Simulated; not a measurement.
## HfS2: frozen-core PAW against all-electron methods

```
Hf S
1.0
     0.00000    3.11705    3.11705
     3.11705    0.00000    3.11705
     3.11705    3.11705    0.00000
Hf S
1 2
Direct
  0.00000 0.00000 0.00000
  0.25000 0.25000 0.25000
  0.75000 0.75000 0.75000
```

Atom numbers follow the list: Hf1, S2, S3.

The cell was built from the fluorite type and relaxed in the same program, and has space group Fm-3m; it needn't be a known or the stable phase.

Spin–orbit coupling is left out, though it moves levels of the heavy atoms by tenths of an eV or more.

All numbers are computed: DFT, PBE, PAW with the program's default frozen-core files, scalar-relativistic; DFT, PBE, all-electron PAW with datasets made for the crystal, scalar-relativistic; DFT, PBE, all-electron LAPW, scalar-relativistic.

For PAW: a Γ-centred 12×12×12 k mesh, Fermi–Dirac smearing of 0.05 eV, cutoff 420 eV, no spin polarisation. The crystal-made all-electron datasets (AE datasets) take a cutoff of 380 eV at this cell. LAPW targets a basis error of 1 meV/atom. The runs share mesh, smearing and spin set-up. Plane-wave (PAW) pressures include the program's estimate of the Pulay term.

Stress and pressure are positive in compression.

Levels count from the Fermi level.

| quantity | PAW | AE datasets | LAPW |
| --- | --- | --- | --- |
| pressure (GPa) | 0.00 | 0.03 | 0.03 |
| highest filled level at U (eV) | -0.339 | -0.339 | -0.339 |
| lowest empty level at U (eV) | 0.701 | 0.700 | 0.700 |
| highest filled level at W (eV) | -0.102 | -0.101 | -0.101 |
| lowest empty level at W (eV) | 1.059 | 1.059 | 1.059 |
| highest filled level at Γ (eV) | -0.978 | -0.978 | -0.978 |
| lowest empty level at Γ (eV) | 0.260 | 0.260 | 0.260 |

Run times: 3 timed runs behind this (inputs of 3 atoms) took 33 to 45 s of wall time each, on one thread of Intel Xeon Platinum 8488C (Sapphire Rapids). Launch command: `dft run input.yaml --threads 1 --pin off --max-ram 3072MiB --backend cpu --events-out ev --progress --plain --runs-dir out`. The hosts were shared, and the program was a development build.
